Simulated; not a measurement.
## A strain series on MgSe (wurtzite): uniaxial along z, other directions held

MgSe in the wurtzite structure, relaxed with r2SCAN in a plane-wave code, then strained (uniaxial along z, other directions held; changes of length per length, axes as in the cell below) with the atoms relaxed again within the symmetry that is left. The symmetry is P6_3mc (No. 186, hexagonal); a = 4.223 Å, c = 6.812 Å in the conventional setting, 26.30 Å³ an atom. Mg has 4 Se at 2.57–2.58 Å; Se has 4 Mg at 2.57–2.58 Å. These are computed values for a spin-unpolarised cell that may be hypothetical; none is a measurement.

```
Mg Se
1.0
     4.22281    0.00000    0.00000
    -2.11140    3.65706    0.00000
     0.00000    0.00000    6.81216
Mg Se
2 2
Direct
  0.33333 0.66667 0.99809
  0.66667 0.33333 0.49809
  0.33333 0.66667 0.37691
  0.66667 0.33333 0.87691
```

Gaps are the least over each mesh (PBE 12×12×4, r2SCAN 12×12×4, HSE06 6×6×4 when unstrained) and the special points, which keep their unstrained names; stress is the change from the unstrained cell, compression positive.

```csv
strain (%),"gap, PBE (eV)","gap, r2SCAN (eV)","gap, HSE06 (eV)","edges, HSE06","stress along the strain, r2SCAN (GPa)","energy rise, r2SCAN (meV/atom)"
-5.3,2.656,3.357,3.637,Γ,+3.91,17.4
-5.0,2.659,3.360,3.640,Γ,+3.72,15.5
0.0,2.660,3.352,3.635,Γ,0.00,0.0
+1.0,2.652,3.341,3.624,Γ,-0.76,0.6
```

Between zero and the nearest strains the slope of the HSE06 gap against strain is -0.001 eV per percent for negative and -0.011 for positive strain.

Spin-orbit coupling is left out.

The meshes of the hybrids are coarse, so their gaps aren't converged to the digits shown.

Wall time of the runs with 4 atoms in the input: PBE single point (4 runs), 2.2 to 6.1 s each; r2SCAN single point (4 runs), 4.3 to 13 s each; HSE06 single point (4 runs), 41 s to 2.2 min each. They ran on 4 threads of Arm Neoverse V2 or Intel Xeon at 2.7 GHz (where recorded). Each time covers all that its run computed. Some hosts were shared, so the times are rough. The program was a development build.
